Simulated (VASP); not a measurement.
**VASP 6.6.1 run: K₂S**

INCAR

```
LREAL = .FALSE.
GGA = PE
NELM = 84
LASPH = .TRUE.
SIGMA = 0.02
EDIFF = 0.001
PREC = Accurate
LCHARG = .FALSE.
ENCUT = 520
NSW = 0
IBRION = -1
ISIF = 2
NBANDS = 19
LWAVE = .FALSE.
ISMEAR = -1
```

KPOINTS

```
KPOINTS created by Atomic Simulation Environment
0
Monkhorst-Pack
6 6 6
0 0 0
```

POSCAR

```
S  K
 1.0000000000000000
     0.0000000000000000    3.7027568516259741    3.7027568516259741
     3.7027568516259741    0.0000000000000000    3.7027568516259741
     3.7027568516259741    3.7027568516259741   -0.0000000000000000
 S   K
   1   2
Cartesian
 -0.0000000000000000 -0.0000000000000000  0.0000000000000000
  1.8513784258129868  1.8513784258129868  1.8513784258129868
  5.5541352774389621  5.5541352774389621  5.5541352774389621
```

The recommended PBE PAW datasets give the neutral cell 24 valence electrons.

Command

```
mpirun -np 1 vasp_std
```

OSZICAR

```
N       E                     dE             d eps       ncg     rms          rms(c)
DAV:   1     0.153141996324E+03    0.15314E+03   -0.10936E+04  1064   0.108E+03
DAV:   2     0.180677918287E+01   -0.15134E+03   -0.14653E+03  1169   0.303E+02
DAV:   3    -0.105714740972E+02   -0.12378E+02   -0.12337E+02  1887   0.665E+01
DAV:   4    -0.108487269823E+02   -0.27725E+00   -0.27711E+00  1530   0.958E+00
DAV:   5    -0.108605064850E+02   -0.11780E-01   -0.11778E-01  1701   0.132E+00    0.527E+00
DAV:   6    -0.948183886288E+01    0.13787E+01   -0.37035E+00  1481   0.737E+00    0.479E+00
DAV:   7    -0.939883750383E+01    0.83001E-01   -0.97692E-01  1397   0.318E+00    0.349E+00
DAV:   8    -0.942823280307E+01   -0.29395E-01   -0.28507E-01  1201   0.204E+00    0.107E+00
DAV:   9    -0.941093868287E+01    0.17294E-01   -0.98058E-02  1039   0.899E-01    0.550E-01
DAV:  10    -0.941723563526E+01   -0.62970E-02   -0.12370E-02   969   0.415E-01    0.171E-01
DAV:  11    -0.941652249462E+01    0.71314E-03   -0.63837E-03  1036   0.256E-01
   1 F= -.94165225E+01 E0= -.94165225E+01  d E =-.102544E-12
```

From OUTCAR

```
k-points           NKPTS =     28   k-points in BZ     NKDIM =     28   number of bands    NBANDS=     19

   NELECT =      24.0000    total number of electrons

   dimension x,y,z NGX =    40 NGY =   40 NGZ =   40
   dimension x,y,z NGXF=    80 NGYF=   80 NGZF=   80

  energy-cutoff  :      520.00
  volume of cell :      101.53
      direct lattice vectors                 reciprocal lattice vectors
     0.000000000  3.702756852  3.702756852    -0.135034522  0.135034522  0.135034522
     3.702756852  0.000000000  3.702756852     0.135034522 -0.135034522  0.135034522
     3.702756852  3.702756852  0.000000000     0.135034522  0.135034522 -0.135034522

 k-points in reciprocal lattice and weights: KPOINTS created by Atomic Simulation Env
   0.08333333  0.08333333  0.08333333       0.009
   0.25000000  0.08333333  0.08333333       0.028
   0.41666667  0.08333333  0.08333333       0.028
  -0.41666667  0.08333333  0.08333333       0.028
  -0.25000000  0.08333333  0.08333333       0.028
  -0.08333333  0.08333333  0.08333333       0.028
   0.25000000  0.25000000  0.08333333       0.028
   0.41666667  0.25000000  0.08333333       0.056
   ...

 E-fermi :   0.2006

 k-point     1 :       0.0833    0.0833    0.0833
  band No.  band energies     occupation
      1     -29.5731      2.00000
      2     -29.4938      2.00000
      3     -13.1661      2.00000
      4     -13.1643      2.00000
      5     -13.1643      2.00000
      6     -12.9423      2.00000
      7     -12.9353      2.00000
      8     -12.9353      2.00000
      9      -9.9703      2.00000
     10      -0.6154      2.00000
     11      -0.5521      2.00000
     12      -0.5521      2.00000
     13       2.1532      0.00000
     14       5.1214      0.00000
     15       5.1214      0.00000
     16       6.9264      0.00000
     17       7.1546      0.00000
     18       7.1546      0.00000
     19       7.9513      0.00000

 k-point     2 :       0.2500    0.0833    0.0833
  band No.  band energies     occupation
      1     -29.5657      2.00000
      2     -29.5006      2.00000
      3     -13.1837      2.00000
      4     -13.1386      2.00000
      5     -13.1296      2.00000
      6     -13.0084      2.00000
      7     -12.9747      2.00000
      8     -12.9268      2.00000
      9      -9.9060      2.00000
     10      -0.7959      2.00000
     11      -0.5161      2.00000
     12      -0.5155      2.00000
     13       2.8067      0.00000
     14       5.1240      0.00000
     15       5.1792      0.00000
     16       6.4462      0.00000
     17       7.1462      0.00000
     18       7.2519      0.00000
     19       7.4994      0.00000

 k-point     3 :       0.4167    0.0833    0.0833
  band No.  band energies     occupation
      1     -29.5494      2.00000
      2     -29.5159      2.00000
      3     -13.1899      2.00000
      4     -13.1040      2.00000
      5     -13.0764      2.00000
      6     -13.0760      2.00000
      7     -13.0361      2.00000
      8     -12.9574      2.00000
      9      -9.8137      2.00000
     10      -0.9365      2.00000
     11      -0.4753      2.00000
     12      -0.4540      2.00000
     13       3.7393      0.00000
     14       5.0803      0.00000
     15       5.3261      0.00000
     16       5.7480      0.00000
     17       7.0413      0.00000
     18       7.1604      0.00000
     19       7.2399      0.00000

 ...

  Total        0.4423013      0.4423013      0.4423013      0.0000000      0.0000000     -0.0000000
  in kB        6.9794820      6.9794820      6.9794820      0.0000000      0.0000000     -0.0000000
  external PRESSURE =       6.9794820 kB  Pullay stress =       0.0000000 kB

 POSITION                                       TOTAL-FORCE (eV/Angst)
 -----------------------------------------------------------------------------------
      0.00000      0.00000      0.00000         0.000000     -0.000000      0.000000
      1.85138      1.85138      1.85138        -0.000000     -0.000000     -0.000000
      5.55414      5.55414      5.55414         0.000000      0.000000      0.000000
 -----------------------------------------------------------------------------------
    total drift:                               -0.000000     -0.000000      0.000000

  FREE ENERGIE OF THE ION-ELECTRON SYSTEM (eV)
  ---------------------------------------------------
  free  energy   TOTEN  =        -9.4165224946 eV

  energy  without entropy=       -9.4165224946  energy(sigma->0) =       -9.41652249
```

It converged. Results: gap between bands v and c on the k mesh 2.52 eV; least direct gap on the k mesh 2.71 eV; pressure 0.7 GPa. Band v is the last that the valence electrons fill when counted band by band, and c is the next.

These settings aren't sound, so the numbers aren't properties of the crystal. The shifted mesh misses Γ, so a band edge there is missed.

On sound settings PBE gives a gap of 2.38 eV on its mesh and a pressure of 0.5 GPa for the intended cell.

The run took about 38 s on one core of a shared host (Intel Xeon Platinum 8488C) and held 0.25 GiB at most.
